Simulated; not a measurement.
Theory: DFT PBE, scalar-relativistic, plane waves, PAW. Settings: cutoff 420 eV, Γ-centred meshes spaced at most about 0.3 Å⁻¹ (2π included), Gaussian smearing. No spin polarisation.

These are static total energies at zero pressure.

Compare these two cells of Al5BSb6, each relaxed at this level.

1.

```cif
data_structure
_symmetry_space_group_name_H-M 'P-4m2'
_symmetry_Int_Tables_number 115
_cell_length_a 4.2735
_cell_length_b 4.2735
_cell_length_c 18.4420
_cell_angle_alpha 90.000
_cell_angle_beta 90.000
_cell_angle_gamma 90.000
_cell_volume 336.80
loop_
_atom_site_label
_atom_site_type_symbol
_atom_site_symmetry_multiplicity
_atom_site_Wyckoff_symbol
_atom_site_fract_x
_atom_site_fract_y
_atom_site_fract_z
_atom_site_occupancy
Al1 Al 2 e 0.00000 0.00000 0.82674 1
Al2 Al 1 b 0.50000 0.50000 0.00000 1
Al3 Al 2 f 0.50000 0.50000 0.34632 1
B1 B 1 d 0.00000 0.00000 0.50000 1
Sb1 Sb 2 g 0.50000 0.00000 0.91336 1
Sb2 Sb 2 g 0.50000 0.00000 0.25989 1
Sb3 Sb 2 g 0.00000 0.50000 0.43362 1
```

2.

```cif
data_structure
_symmetry_space_group_name_H-M 'P31m'
_symmetry_Int_Tables_number 157
_cell_length_a 7.4042
_cell_length_b 7.4042
_cell_length_c 7.0463
_cell_angle_alpha 90.000
_cell_angle_beta 90.000
_cell_angle_gamma 120.000
_cell_volume 334.54
loop_
_atom_site_label
_atom_site_type_symbol
_atom_site_symmetry_multiplicity
_atom_site_Wyckoff_symbol
_atom_site_fract_x
_atom_site_fract_y
_atom_site_fract_z
_atom_site_occupancy
Al1 Al 2 b 0.33333 0.66667 0.50178 1
Al2 Al 3 c 0.00000 0.68013 0.00059 1
B1 B 1 a 0.00000 0.00000 0.49716 1
Sb1 Sb 2 b 0.33333 0.66667 0.88340 1
Sb2 Sb 1 a 0.00000 0.00000 0.82818 1
Sb3 Sb 3 c 0.00000 0.70400 0.38437 1
```

**Question.** Which form is favoured at zero pressure, and by what margin per atom?

**Answer.** Cell 2 is lower, by 33 meV/atom. Cell 1 has Al and B ordered on zinc blende sites, space group P-4m2 (No. 115), 28.1 Å³/atom and a gap of 0.27 eV on its mesh; cell 2 has Al and B ordered on wurtzite sites, space group P31m (No. 157), 27.9 Å³/atom and a gap of 0.58 eV. Counting Sb atoms around Al and B (those within 1.25 times the shortest such distance or 1.15 times the sum of covalent radii), cell 1 and cell 2 both have Al 4, B 4. Both come from invented guesses.

Spin–orbit coupling, which can matter for Sb, is left out. Kohn–Sham gaps at this level usually fall short of measured ones. The missing spin–orbit coupling can work the other way here. Cells relaxed within their symmetry can be saddle points.
